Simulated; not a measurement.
The elements of this relaxed trial crystal are hidden behind letters.

```
lattice vectors (Å)
   2.4431   -4.3427    0.0000
   2.4431    4.3427    0.0000
   0.0000    0.0000    8.3984
fractional positions
X 0.0000 0.0000 0.5000
Z 0.5000 0.0000 0.7521
Z 0.0000 0.5000 0.2479
Z 0.5000 0.5000 0.0000
Q 0.5000 0.0000 0.0861
Q 0.0000 0.5000 0.5946
Q 0.5000 0.0000 0.4054
Q 0.0000 0.5000 0.9139
Q 0.0000 0.0000 0.1569
Q 0.5000 0.5000 0.6686
Q 0.0000 0.0000 0.8431
Q 0.5000 0.5000 0.3314
```

These are results of DFT PBE, scalar-relativistic, plane waves, PAW, not measurements. The final run on the 12-atom cell used 420 eV, a Γ-centred 10×10×6 mesh, 0.10 eV smearing and no spin polarisation.

| Item | Value |
| --- | --- |
| Space group | C222 (No. 21) |
| Conventional cell | a = 4.886 Å, b = 8.685 Å, c = 8.398 Å |
| Volume per atom | 14.85 Å³ |
| Density | 4.28 g/cm³ |
| Energy over the elements | −0.54 eV/atom |
| Gap on the 10×10×6 mesh of the 12-atom cell | 0 eV (a metal) |

Energies are uncorrected and count from the elements' standard states at the same level.

Q: X is a d-block element of period 5, Z is a d-block element of period 4 and Q is a p-block element of period 3. Which elements are they?

A: X = Zr, Z = Ti, Q = Si, so the formula is ZrTi3Si8. Density times volume gives a mean mass of 4.28 × 14.85/1.6605 = 38.3 u per atom, and this set has 38.3 u. Zr has 4 Si at 2.61 Å, 6 Si at 2.82–2.88 Å and 4 Ti at 3.27 Å; Ti on a site of symmetry 2 is surrounded by 4 Si at 2.59–2.61 Å, 6 Si at 2.78–2.91 Å, 2 Ti at 3.25 Å and 2 Zr at 3.27 Å; Si on its first site has 3 Si at 2.56–2.68 Å, 2 Ti at 2.59 Å, 3 Ti at 2.80 Å, 2 Si at 2.84 Å and 4 Si at 3.22–3.23 Å; 4 more sites not described. Other sets within the hints have nearly the same mass, so mass alone doesn't settle it; this one was computed.

Symmetry constrained the relaxation, so the result can be a saddle point.

Wall-clock times with 12 atoms in the input, where recorded: PBE single point (2 runs), 3.8 to 19 s each; PBE cell relaxation (2 runs), 30 s to 4.1 min each. They ran on 4 threads of AMD EPYC 7R43 (Zen 3). Launch command: `dft run input.yaml --threads 4 --pin off --max-ram 8192MiB --backend cpu --events-out ev --progress --plain --runs-dir out`. The times give a sense of scale, and aren't a controlled comparison. The hosts were shared, and the program was a development build.
